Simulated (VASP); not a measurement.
# CdSe: G0W0 on PBE

CdSe, P6_3mc (no. 186), 4 atoms in the cell. PBE, GW; PAW potentials Cd_GW, Se_GW (PBE set).

GW scheme: G0W0; Iterations: 1; Orbital cutoff (eV): 250; Response cutoff (eV): 150; Empty bands, in units of the plane waves under the response cutoff: 0.4; Frequency points: 144.

## Input

INCAR.step1:
```
ALGO = Normal
EDIFF = 1E-8
ENCUT = 250
GGA = PE
ISMEAR = 0
LASPH = True
LCHARG = False
LREAL = False
LWAVE = True
NELM = 150
PREC = Accurate
SIGMA = 0.05
```

INCAR.step2, as INCAR.step1 but for:
```
- ALGO = Normal
- NELM = 150
+ ALGO = Exact
+ ISTART = 1
+ LOPTICS = True
+ NBANDS = 204
+ NELM = 1
```

INCAR.step3:
```
ALGO = EVGW0
ENCUT = 250
ENCUTGW = 150
GGA = PE
ISMEAR = 0
ISTART = 1
LASPH = True
LCHARG = False
LREAL = False
LWAVE = False
NBANDS = 204
NBANDSGW = 22
NELMGW = 1
NOMEGA = 144
OMEGAMAX = 20
PREC = Accurate
PRECFOCK = Fast
SIGMA = 0.05
```

KPOINTS:
```
k-points
0
Gamma
  4 4 2
```

POSCAR:
```
CdSe
1.0
    4.3000000000      0.0000000000      0.0000000000
   -2.1500000000      3.7239092363      0.0000000000
    0.0000000000      0.0000000000      7.0200000000
Cd Se
2 2
Direct
    0.6666666667      0.3333333333      0.5000000000
    0.3333333333      0.6666666667      0.0000000000
    0.6666666667      0.3333333333      0.8850000000
    0.3333333333      0.6666666667      0.3850000000
```

Commands (each step's output is kept before the next begins):
```
cat potpaw_PBE.64/Cd_GW/POTCAR potpaw_PBE.64/Se_GW/POTCAR > POTCAR
cp INCAR.step1 INCAR
mpirun -np 4 vasp_std > vasp.out
cp INCAR.step2 INCAR
mpirun -np 4 vasp_std > vasp.out
cp INCAR.step3 INCAR
mpirun -np 4 vasp_std > vasp.out
```

## Result

- Quasiparticle gap on the mesh (eV): 1.33
- Gap of the starting point on the mesh (eV): 0.68
- Quasiparticle gap at the zone centre (eV): 1.33
- Starting gap at the zone centre (eV): 0.68
- Correction of the gap between the band edges on the mesh (eV): 0.65
- Shift of the valence top (eV): -0.46
- Shift of the conduction bottom (eV): 0.19
- Z of the valence top at the zone centre: 0.72

Levels near the gap:

| k point | band | start (eV) | quasiparticle (eV) |
|---|---|---|---|
| 0 0 0 | 15 | 1.41 | 0.88 |
| 0 0 0 | 16 | 2.11 | 1.66 |
| 0 0 0 | 17 | 2.12 | 1.66 |
| 0 0 0 | 18 | 2.12 | 1.66 |
| 0 0 0 | 19 | 2.80 | 2.99 |
| 0 0 0 | 20 | 4.22 | 4.46 |
| 0 0 0 | 21 | 7.99 | 8.22 |
| 0 0 0 | 22 | 7.99 | 8.22 |

Limits: the sum over empty states is short: their number is 0.4 times that of the plane waves under the response cutoff.

VASP 6.6.1 took 123 s on 4 cores (Intel Xeon 6975P-C (Granite Rapids)), a shared host.
